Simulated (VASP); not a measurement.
# HfSiO4 (P1) in VASP: relaxation of cell and atoms with PBE

Aim: the relaxation of cell and atoms of HfSiO4 with PBE.

Everything below comes from runs of VASP 6.6.1. Logs are shortened: lines on timing, memory, paths and dates and some standing lists are left out, and cuts for length are marked.

## Step 1: The structure

The typed cell holds 12 atoms: a = 5.525 Å, b = 5.599 Å, c = 5.588 Å, α = 106.78°, β = 107.37°, γ = 113.82°.

The cell was built by a generator and needn't be a form met in nature.

## Step 2: Relaxation of cell and atoms, PBE

Input file INCAR:

```
PREC     = Normal         # precision mode
ENCUT    = 520            # plane-wave cutoff, eV
EDIFF    = 1E-5           # SCF threshold, eV
ISMEAR   = 0              # smearing method
SIGMA    = 0.05           # smearing width, eV
LREAL    = Auto         
LASPH    = T              # aspherical terms in the spheres
NELM     = 80             # most SCF steps
ALGO     = Fast           # electronic algorithm
ISIF     = 3              # what is computed and relaxed
LWAVE    = F              # write WAVECAR
LCHARG   = F              # write CHGCAR
GGA      = PE             # functional
IBRION   = 2              # ionic algorithm
NSW      = 110            # ionic steps
EDIFFG   = -0.03          # ionic threshold
ISYM     = 0            
KPAR     = 2
```

Input file KPOINTS:

```
Automatic mesh
0
Gamma
  4 4 4
```

Input file POSCAR:

```
HfSiO4
1.0
   -3.2947465700      3.2642600500      3.0026326900
    3.3397841300     -3.2807687400      3.0704823600
    3.3310442100      3.3170663800     -3.0208321600
Hf Si O
2 2 8
Direct
    0.0096763600      0.9937191200      0.9945718800
    0.7374330400      0.2484024800      0.4872745600
    0.5090447300      0.5131064200      0.0113685200
    0.2437438000      0.7458815500      0.5110165200
    0.1364953400      0.2978495000      0.8204305200
    0.4994768200      0.3073461300      0.1862878600
    0.2416185800      0.9286373200      0.3137812800
    0.6254011300      0.9351029100      0.6899266700
    0.6716684000      0.8569313600      0.1938725500
    0.6938002600      0.5166753200      0.8127704800
    0.0562923200      0.3635813000      0.3098830200
    0.0627377300      0.7485163800      0.6753990200
```

Potentials or basis: VASP PAW PBE potentials, release 64 (Hf_pv, Si, O).

Started as:

```console
$ cat potpaw_PBE.64/Hf_pv/POTCAR potpaw_PBE.64/Si/POTCAR potpaw_PBE.64/O/POTCAR > POTCAR
$ mpirun -np 2 vasp_std > vasp.out
```

OUTCAR:

```text
PREC = Normal
   ENCUT = 520
   EDIFF = 1E-5
   ISMEAR = 0
   LREAL = Auto
   LASPH = T
   NELM = 80
   ISIF = 3
   GGA = PE
   IBRION = 2
   NSW = 110
   EDIFFG = -0.03
   ISYM = 0

 ion  position               nearest neighbor table
   1  0.010  0.994  0.995-   7 2.08  12 2.09   8 2.11  11 2.16   5 2.18  10 2.20   6 2.21   9 2.43
                             3 3.03   3 3.05   4 3.50   2 3.50   2 3.64   2 3.72   2 3.72
   2  0.737  0.248  0.487-   6 2.00   9 2.13  10 2.14  11 2.24   7 2.26   5 2.27  12 2.30   8 2.33
                             4 2.98   4 3.10   1 3.50   1 3.64   1 3.72   1 3.72
   3  0.509  0.513  0.011-   9 1.57   5 1.66   6 1.71  10 1.72   1 3.03   1 3.05
   4  0.244  0.746  0.511-  12 1.55   8 1.70   7 1.71  11 1.74   2 2.98   2 3.10   1 3.50
   5  0.136  0.298  0.820-   3 1.66   1 2.18   2 2.27
   6  0.499  0.307  0.186-   3 1.71   2 2.00   1 2.21
   7  0.242  0.929  0.314-   4 1.71   1 2.08   2 2.26
   8  0.625  0.935  0.690-   4 1.70   1 2.11   2 2.33
   9  0.672  0.857  0.194-   3 1.57   2 2.13   1 2.43
  10  0.694  0.517  0.813-   3 1.72   2 2.14   1 2.20
  11  0.056  0.364  0.310-   4 1.74   1 2.16   2 2.24
  12  0.063  0.749  0.675-   4 1.55   1 2.09   2 2.30

IMPORTANT INFORMATION: All symmetrisations will be switched off!
NOSYMM: (Re-)initialisation of all symmetry stuff for point group C_1.

----------------------------------------------------------------------------------------

                                     Primitive cell

  volume of cell :     133.3013

  direct lattice vectors                    reciprocal lattice vectors
    -3.294746570  3.264260050  3.002632690    -0.002058060  0.152412931  0.165089714
     3.339784130 -3.280768740  3.070482360     0.148691090 -0.000367782  0.163556468
     3.331044210  3.317066380 -3.020832160     0.149089306  0.151120868 -0.000694835

  length of vectors
     5.525083864  5.598701946  5.587862904     0.224696575  0.221042742  0.212286648

  position of ions in fractional coordinates (direct lattice)
     0.009676360  0.993719120  0.994571880
     0.737433040  0.248402480  0.487274560
     0.509044730  0.513106420  0.011368520
     0.243743800  0.745881550  0.511016520
     0.136495340  0.297849500  0.820430520
     0.499476820  0.307346130  0.186287860
     0.241618580  0.928637320  0.313781280
     0.625401130  0.935102910  0.689926670
     0.671668400  0.856931360  0.193872550
     0.693800260  0.516675320  0.812770480
     0.056292320  0.363581300  0.309883020
     0.062737730  0.748516380  0.675399020

  ion indices of the primitive-cell ions
   primitive index   ion index
                 1           1
                 2           2
                 3           3
                 4           4
                 5           5
                 6           6
                 7           7
                 8           8
                 9           9
                10          10
                11          11
                12          12

----------------------------------------------------------------------------------------

 KPOINTS: Automatic mesh

Automatic generation of k-mesh.
 Grid dimensions read from file:
 generate k-points for:    4    4    4

 Generating k-lattice:

  Cartesian coordinates                     Fractional coordinates (reciprocal lattice)
    -0.000514515  0.038103233  0.041272429     0.250000000 -0.000000000  0.000000000
     0.037172773 -0.000091946  0.040889117     0.000000000  0.250000000 -0.000000000
     0.037272327  0.037780217 -0.000173709    -0.000000000  0.000000000  0.250000000

  Length of vectors
     0.056174144  0.055260685  0.053071662

  Shift w.r.t. Gamma in fractional coordinates (k-lattice)
     0.000000000  0.000000000  0.000000000

 Subroutine IBZKPT returns following result:
 ===========================================

 Found     36 irreducible k-points:

 Following reciprocal coordinates:
            Coordinates               Weight
  0.000000  0.000000  0.000000      1.000000
  0.250000  0.000000 -0.000000      2.000000
  0.500000  0.000000 -0.000000      1.000000
 -0.000000  0.250000  0.000000      2.000000
  0.250000  0.250000 -0.000000      2.000000
  0.500000  0.250000 -0.000000      2.000000
[... 16 lines left out ...]
  0.000000 -0.250000  0.250000      2.000000
  0.250000 -0.250000  0.250000      2.000000
 [... further k-points ...]
   k-points           NKPTS =     36   k-points in BZ     NKDIM =     36   number of bands    NBANDS=     45
   number of dos      NEDOS =    301   number of ions     NIONS =     12
   total plane-waves  NPLWV =  32768
   dimension x,y,z NGX =    32 NGY =   32 NGZ =   32
   dimension x,y,z NGXF=    64 NGYF=   64 NGZF=   64
   ions per type =               2   2   8
   NGX,Y,Z   is equivalent  to a cutoff of   9.63,  9.50,  9.52 a.u.
   NGXF,Y,Z  is equivalent  to a cutoff of  19.26, 19.00, 19.04 a.u.
 SYSTEM =  unknown system
   PREC   = normal    normal or accurate (medium, high low for compatibility)
   ISTART =      0    job   : 0-new  1-cont  2-samecut
   ICHARG =      2    charge: 1-file 2-atom 10-const
   ISPIN  =      1    spin polarized calculation?
   LNONCOLLINEAR =      F non collinear calculations
   LSORBIT =      F    spin-orbit coupling
   LASPH  =      T    aspherical Exc in radial PAW
   ENCUT  =  520.0 eV  38.22 Ry    6.18 a.u.  10.27 10.41 10.39*2*pi/ulx,y,z
   NELM   =     80;   NELMIN=  2; NELMDL= -5     # of ELM steps
   EDIFF  = 0.1E-04   stopping-criterion for ELM
   LREAL  =      T    real-space projection
   EDIFFG = -.3E-01   stopping-criterion for IOM
   NSW    =    110    number of steps for IOM
   IBRION =      2    ionic relax: 0-MD 1-quasi-New 2-CG
   NFREE  =      1    steps in history (QN), initial steepest desc. (CG)
   ISIF   =      3    stress and relaxation
   ISYM   =      0    0-nonsym 1-usesym 2-fastsym
   POTIM  = 0.5000    time-step for ionic-motion
   TEBEG  =    0.0;   TEEND  =   0.0 temperature during run
   PSTRESS=    0.0 pullay stress
   NELECT =      76.0000    total number of electrons
   NUPDOWN=      -1.0000    fix difference up-down
   EMIN   =  10.00;   EMAX   =-10.00  energy-range for DOS
   EFERMI =   0.00;   METHOD = LEGACY
   ISMEAR =     0;   SIGMA  =   0.05  broadening in eV -4-tet -1-fermi 0-gaus
   EFERMI_NEDOS =   21; number of points for ismear=-14 and -15
   IALGO  =     68    algorithm
   IMIX   =      4    mixing-type and parameters
     AMIX     =   0.40;   BMIX     =  1.00
     AMIX_MAG =   1.60;   BMIX_MAG =  1.00
  volume/ion in A,a.u.               =      11.11        74.96
  Fermi-wavevector in a.u.,A,eV,Ry     =   1.357484  2.565272 25.072294  1.842762
  Thomas-Fermi vector in A             =   2.484398
   LORBIT       =      0    0 simple, 1 ext, 2 COOP (PROOUT), +10 PAW based schemes
   GGA     = PE    functional components
   LHFCALC =     F    Hartree Fock is set to
   AEXX    =    0.0000 exact exchange contribution
   IVDW    =     0    specifies the selected vdW correction
   LEPSILON=     F    determine dielectric tensor
   LRPA    =     F    only Hartree local field effects (RPA)
 conjugate gradient relaxation of ions
 non-spin polarized calculation
 RMM-DIIS sequential band-by-band and
 Gauss-broadening in eV      SIGMA  =   0.05
  energy-cutoff  :      520.00
  volume of cell :      133.30
 maximum number of plane-waves:      3613
   NGX = 21   NGY = 21   NGZ = 21

--------------------------------------- Ionic step        1  -------------------------------------------

 number of electron      75.9999979 magnetization

 Free energy of the ion-electron system (eV)
  ---------------------------------------------------
  ext. energy  EPLUGINS =         0.00000000
  ---------------------------------------------------
  free energy    TOTEN  =      -107.80247515 eV

  energy without entropy =     -107.80247515  energy(sigma->0) =     -107.80247515

------------------------ aborting loop because EDIFF is reached ----------------------------------------

  FORCE on cell =-STRESS in cart. coord.  units (eV):
  Direction    XX          YY          ZZ          XY          YZ          ZX
  --------------------------------------------------------------------------------------
  -------------------------------------------------------------------------------------
  Total        0.1987450     -0.0190975     -3.6089958     -0.4975038      0.6185764     -2.4421365
  in kB        2.3887593     -0.2295375    -43.3773100     -5.9796069      7.4348056    -29.3525731
  external PRESSURE =     -13.7393627 kB  Pullay stress =       0.0000000 kB
[... 119 lines left out ...]
  FREE ENERGIE OF THE ION-ELECTRON SYSTEM (eV)
  ---------------------------------------------------
  free  energy   TOTEN  =      -108.4171611007 eV

  energy  without entropy=     -108.4171611007  energy(sigma->0) =     -108.41716110

[... ionic steps 4 to 25 ...]

--------------------------------------- Ionic step       26  -------------------------------------------

 number of electron      75.9999952 magnetization

------------------------ aborting loop because EDIFF is reached ----------------------------------------

  FORCE on cell =-STRESS in cart. coord.  units (eV):
  Direction    XX          YY          ZZ          XY          YZ          ZX
  --------------------------------------------------------------------------------------
  -------------------------------------------------------------------------------------
  Total        0.0051595      0.0145713      0.0066684      0.0001221      0.0116658     -0.0015148
  in kB        0.0627979      0.1773515      0.0811633      0.0014865      0.1419872     -0.0184375
  external PRESSURE =       0.1071043 kB  Pullay stress =       0.0000000 kB
[... 77 lines left out ...]
  energy  without entropy=     -108.6736222690  energy(sigma->0) =     -108.67362227

--------------------------------------- Ionic step       28  -------------------------------------------

 number of electron      75.9999951 magnetization

 Free energy of the ion-electron system (eV)
  ---------------------------------------------------
  ext. energy  EPLUGINS =         0.00000000
  ---------------------------------------------------
  free energy    TOTEN  =      -108.67366771 eV

  energy without entropy =     -108.67366771  energy(sigma->0) =     -108.67366771

 E-fermi :   3.3765     XC(G=0): -10.9862

 val. band max:        3.1282437672   @ k =   0.0000   0.0000   0.0000
 cond. band min:       8.4685711968   @ k =   0.2500   0.2500   0.2500
 fundamental gap:      5.3403274296
 Fermi energy:         3.3764926784

 k-point     1 :       0.0000    0.0000    0.0000
  band No.  band energies     occupation
      1     -26.2662      2.00000
      2     -26.2658      2.00000
      3     -26.2001      2.00000
      4     -26.1903      2.00000
      5     -26.1022      2.00000
      6     -26.1020      2.00000
[... 1141 lines left out ...]
     44      10.0616      0.00000
     45      10.2781      0.00000

 [... further k-points ...]

------------------------ aborting loop because EDIFF is reached ----------------------------------------

  FORCE on cell =-STRESS in cart. coord.  units (eV):
  Direction    XX          YY          ZZ          XY          YZ          ZX
  --------------------------------------------------------------------------------------
  -------------------------------------------------------------------------------------
  Total       -0.0034306      0.0147452      0.0047758     -0.0036198     -0.0080370      0.0130695
  in kB       -0.0417556      0.1794704      0.0581289     -0.0440587     -0.0978221      0.1590743
  external PRESSURE =       0.0652812 kB  Pullay stress =       0.0000000 kB
[... 27 lines left out ...]
  FREE ENERGIE OF THE ION-ELECTRON SYSTEM (eV)
  ---------------------------------------------------
  free  energy   TOTEN  =      -108.6736677120 eV

  energy  without entropy=     -108.6736677120  energy(sigma->0) =     -108.67366771

 reached required accuracy - stopping structural energy minimisation
```

Run time: 9.5 min. Hardware: 2 MPI ranks of Intel Xeon Platinum 8488C (Sapphire Rapids), shared host; peak memory 0.27 GiB.

What came out:

```
Free energy                            : -108.6737 eV
Relaxed volume                         : 10.97 Å³/atom
Relaxed cell                           : a = 5.564 Å, b = 5.561 Å, c = 5.562 Å, α = 106.94°, β = 106.97°, γ = 114.64°
Space group after relaxing (to 0.05 Å) : I4_1/amd (No. 141)
Energy gained by relaxing              : 72.6 meV/atom
Ionic steps                            : 28
Pressure after relaxing                : 0.0 GPa
Largest force after relaxing           : 0.018 eV/Å
Band gap on the k mesh                 : 5.34 eV, indirect (least direct gap 5.69 eV)
```

Forces on the atoms (eV/Å):
```
Hf  -0.006  0.005  0.002
Hf   0.002 -0.001 -0.001
Si  -0.006 -0.007  0.004
Si  -0.014  0.010  0.008
O    0.002  0.005 -0.001
O    0.004 -0.001  0.004
O   -0.006 -0.006 -0.005
O   -0.003 -0.005  0.002
O    0.009  0.000  0.004
O    0.011  0.006 -0.012
O   -0.003 -0.006  0.004
O    0.009  0.001 -0.010
```

Step by step:
```csv
step,energy change (eV),largest force (eV/Å),pressure (GPa),volume (Å³)
1,0.0000,5.1788,-1.37,133.30
2,0.8229,7.7607,7.29,131.45
3,-0.6147,1.5411,-1.11,132.60
4,-0.5610,3.6036,3.41,130.97
5,-0.7619,1.0520,0.47,131.83
6,-0.8298,0.9037,-0.32,131.96
7,-0.8316,0.7458,-0.22,131.94
8,-0.8508,0.6681,-0.28,131.77
9,-0.8522,0.4569,-0.27,131.80
10,-0.8617,0.4504,0.32,131.46
11,-0.8626,0.3165,0.20,131.54
12,-0.8667,0.2042,0.07,131.59
13,-0.8668,0.1676,0.09,131.58
14,-0.8688,0.1383,-0.14,131.69
15,-0.8688,0.1132,-0.12,131.68
16,-0.8698,0.0810,-0.04,131.62
17,-0.8698,0.0969,-0.02,131.61
18,-0.8701,0.0951,0.11,131.56
19,-0.8702,0.0653,0.08,131.57
20,-0.8706,0.0656,0.06,131.60
21,-0.8707,0.0785,0.04,131.62
22,-0.8709,0.0892,-0.06,131.67
23,-0.8709,0.0434,-0.03,131.66
24,-0.8710,0.0324,-0.03,131.66
25,-0.8710,0.0352,-0.02,131.66
26,-0.8711,0.0324,0.01,131.64
27,-0.8711,0.0316,0.01,131.64
28,-0.8712,0.0183,0.01,131.63
```

Final structure:
```
Hf Si O
1.0
    -3.31146    3.31106    3.00504
     3.30982   -3.30976    3.00175
     3.31059    3.30914   -3.00376
Hf Si O
2 2 8
Direct
  0.99887 0.99635 0.00063
  0.74896 0.24617 0.50040
  0.49887 0.49600 0.00023
  0.24891 0.74651 0.50087
  0.13259 0.31493 0.81596
  0.50191 0.31384 0.18448
  0.24604 0.92800 0.31588
  0.61534 0.92867 0.68597
  0.68091 0.86244 0.18552
  0.68029 0.49340 0.81517
  0.06783 0.38005 0.31652
  0.06687 0.74940 0.68496
```

Levels at points of the mesh, in eV from the valence-band top:
```tsv
k point	band 35	band 36	band 37	band 38	band 39	band 40	band 41	band 42
(0.00, 0.00, 0.00)	-0.58	-0.58	-0.53	0.00	5.69	6.00	6.01	6.11
(0.50, 0.00, 0.00)	-0.94	-0.80	-0.25	-0.21	5.59	5.74	6.47	6.63
(0.00, 0.50, 0.00)	-0.94	-0.80	-0.25	-0.21	5.59	5.74	6.47	6.63
(0.50, 0.50, 0.00)	-0.90	-0.89	-0.59	-0.59	5.34	5.35	6.43	6.43
(0.00, 0.00, 0.50)	-0.90	-0.89	-0.59	-0.59	5.34	5.35	6.42	6.43
(0.50, 0.00, 0.50)	-0.94	-0.80	-0.25	-0.20	5.59	5.74	6.47	6.63
(0.00, 0.50, 0.50)	-0.94	-0.80	-0.25	-0.21	5.59	5.74	6.47	6.63
(0.50, 0.50, 0.50)	-1.08	-1.08	-0.88	-0.88	6.16	6.16	6.45	6.45
```

Caveat: spin-orbit coupling is left out, which moves the levels of the heavy elements. A hybrid or GW would open this gap; PBE tends to underestimate it.
